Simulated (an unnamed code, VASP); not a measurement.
## TiNi in VASP and in the unnamed code

```
Ti Ni
1.0
     3.12698    0.00000    0.00000
    -1.56349    2.70804    0.00000
     0.00000    0.00000    3.04989
Ti Ni
1 1
Direct
  0.00000 0.00000 0.00000
  0.66667 0.33333 0.50000
```

Alike in both runs: task relaxation of cell and atoms; functional PBE; k mesh 6 × 6 × 6; occupations gaussian, width 0.1 eV; no spin polarisation.

```csv
,VASP,unnamed code
version,VASP 6.6.1,unnamed code
potentials or method,"VASP PAW PBE potentials, release 64 (Ti_sv, Ni)","scalar-relativistic, plane waves, PAW"
plane-wave cutoff (eV),600,420
valence electrons in the cell,22,30
```

|  | VASP | unnamed code | unnamed code less VASP |
| --- | --- | --- | --- |
| gap on the k mesh at the Fermi level, each at its own relaxed structure (eV) | none | none | - |
| relaxed volume (Å³/atom) | 14.94 | 14.98 | +0.040 |
| relaxed cell length with the largest relative difference (Å) | 3.227 | 3.217 | -0.0100 |
| energy change over the relaxation (meV/atom) | -154 | -157 | -3.8 |

A gap of «none» marks a metal or a gap that the smearing closes. The two sets of potentials don't hold the same shells in valence.

Caveats: the k mesh is coarse (spacing up to 0.39 Å⁻¹), so the values aren't converged; the volume moved by over 15 % (VASP). Spin polarisation is off, so any magnetic state and its effect on volume and gap are missing.

Time and hardware:

- unnamed code: 6.2 s of wall time on 1 thread (processor not recorded), started by `dft run input.yaml --threads 1 --pin off --max-ram 2560MiB --backend cpu --events-out ev --progress --plain --runs-dir out`.

Each run was timed once on a shared host, so it is rough. The unnamed code's time covers its whole relaxation, of 6 steps. The unnamed code was a development build.
